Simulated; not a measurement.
An input and the part of its output that reports the observables at the nuclei.

The cell is a Materials Project structure (computed, not necessarily an observed phase) whose atoms were relaxed with PBE, the cell held.

```yaml
crystal:
  lattice:
    - [7.688919278, 0.0, 0.0]
    - [-3.844459639, 6.6587994224, 0.0]
    - [0.0, 0.0, 9.4996877003]
  atoms:
    - { symbol: Cs, position: [0.0, 0.0, 0.0] }
    - { symbol: Cs, position: [0.6666666667, 0.3333333333, 0.6587963775] }
    - { symbol: Cs, position: [0.3333333333, 0.6666666667, 0.3412036225] }
    - { symbol: Bi, position: [0.6666666667, 0.3333333333, 0.1875424429] }
    - { symbol: Bi, position: [0.3333333333, 0.6666666667, 0.8124575571] }
    - { symbol: Cl, position: [0.4827017425, 0.0, 0.0] }
    - { symbol: Cl, position: [0.5172982575, 0.5172982575, 0.0] }
    - { symbol: Cl, position: [0.0, 0.4827017425, 0.0] }
    - { symbol: Cl, position: [0.1610772654, 0.8227616741, 0.6644165326] }
    - { symbol: Cl, position: [0.6616844087, 0.8389227346, 0.6644165326] }
    - { symbol: Cl, position: [0.1772383259, 0.3383155913, 0.6644165326] }
    - { symbol: Cl, position: [0.8389227346, 0.6616844087, 0.3355834674] }
    - { symbol: Cl, position: [0.8227616741, 0.1610772654, 0.3355834674] }
    - { symbol: Cl, position: [0.3383155913, 0.1772383259, 0.3355834674] }
kpoints:
  mp_grid: { grid: [4, 4, 3] }
scf:
  occupations: { method: fermi_dirac, width: 0.02 }
hamiltonian:
  xc: r2scan
  pseudopotentials: { kind: paw }
output:
  forces: true
  stress: true
  populations: true
  efg:
    quadrupole_moments_barn: { Cs: -0.00343, Bi: -0.516, Cl: -0.08112 }
    contact_densities: true
```

```sh
dft run input.yaml --threads 1 --pin off --max-ram 2560MiB --backend cpu --events-out ev --progress --plain --runs-dir out
```

Of the output, the block on the nuclei alone is shown; the set-up, the SCF iterations, energies, forces and stress are cut. One atom of each set with nearly equal values is shown.

```
--- PAW observables at the nuclei: V_zz in 10²¹ V/m², potentials from the cell's mean, atoms counted from 1 ---
  atom   1  Cs V_zz =    -0.584905   η = 0.0000   by run symmetry: allowed   C_q = +0.0485 MHz
            electrostatic potential = -9371.416770 V   contact ρ = 1899486.783419 e/Å³
  atom   2  Cs V_zz =    +0.924600   η = 0.0000   by run symmetry: allowed   C_q = -0.0767 MHz
            electrostatic potential = -9371.521822 V   contact ρ = 1899486.968540 e/Å³
  atom   4  Bi V_zz =    -4.620549   η = 0.0000   by run symmetry: allowed   C_q = +57.6498 MHz
            electrostatic potential = -17822.086054 V   contact ρ = 17899335.820736 e/Å³
  atom   6  Cl V_zz =   +10.113185   η = 0.0334   by run symmetry: allowed   C_q = -19.8367 MHz
            electrostatic potential = -1773.718138 V   contact ρ = 24061.413561 e/Å³
  atom   9  Cl V_zz =   +11.752536   η = 0.0202   by run symmetry: allowed   C_q = -23.0523 MHz
            electrostatic potential = -1773.830426 V   contact ρ = 24062.318051 e/Å³
```

The run took 86 s of wall time (85 s of CPU time) and 1.8 GiB at its peak, on 1 thread of Intel Xeon Platinum 8259CL CPU @ 2.50GHz (Skylake/Cascade Lake) (x86_64; 36 cores open to the job, memory cap 2.5 GiB, no GPU), a shared host with a load of 0.6 a core.

Spin–orbit coupling is left out, which by the program's warning shifts gradients at and beside Bi by some per cent, and by up to a factor of two.
